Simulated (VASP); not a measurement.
Results of a VASP single-point calculation on CsI (strained rocksalt)

POSCAR

```
Cs I
 1.0000000000000000
     0.0000000000000000    3.8737447475000000    3.9029438285000002
     3.8737447475000000    0.0000000000000000    3.9029438285000002
     3.8737447475000000    3.8737447475000000    0.0000000000000000
 Cs  I
   1   1
Cartesian
  0.0000000000000000  0.0000000000000000  0.0000000000000000
  3.8737447475000000  3.8737447475000000  3.9029438285000002
```

The gap between bands v and c is 4.47 eV and the least direct gap is 4.47 eV.

Band v is the last that the valence electrons fill when counted band by band, and c is the next. Levels in eV from the top of v:

```tsv
point	v−1	v	c	c+1
Γ	0.00	0.00	4.47	6.13
X	-0.11	-0.10	4.83	6.64
K	-0.28	-0.22	5.50	7.18
L	-0.34	-0.34	6.29	6.84
W	-0.24	-0.22	6.13	6.14
```

Problem. Which of these levels of theory gave these results?
A. PBE
B. LDA
C. PBEsol
D. r²SCAN
E. PBE with spin–orbit coupling
F. PBE0
G. HSE06

Solution. D.

The INCAR was:

```
ISIF = 2
LASPH = .TRUE.
PREC = Accurate
NBANDS = 15
EDIFF = 1E-7
NELM = 120
LWAVE = .FALSE.
SIGMA = 0.01
ENCUT = 520
LCHARG = .FALSE.
METAGGA = R2SCAN
IBRION = -1
ISMEAR = 0
NSW = 0
ALGO = Normal
LREAL = .FALSE.
```

Timing: the r2SCAN single point behind this (2 atoms in its input) took 3.1 min of wall time on one MPI rank of Intel Xeon Platinum 8488C. Launch command: `mpirun -np 1 vasp_std`. The host was shared, so the time is rough.
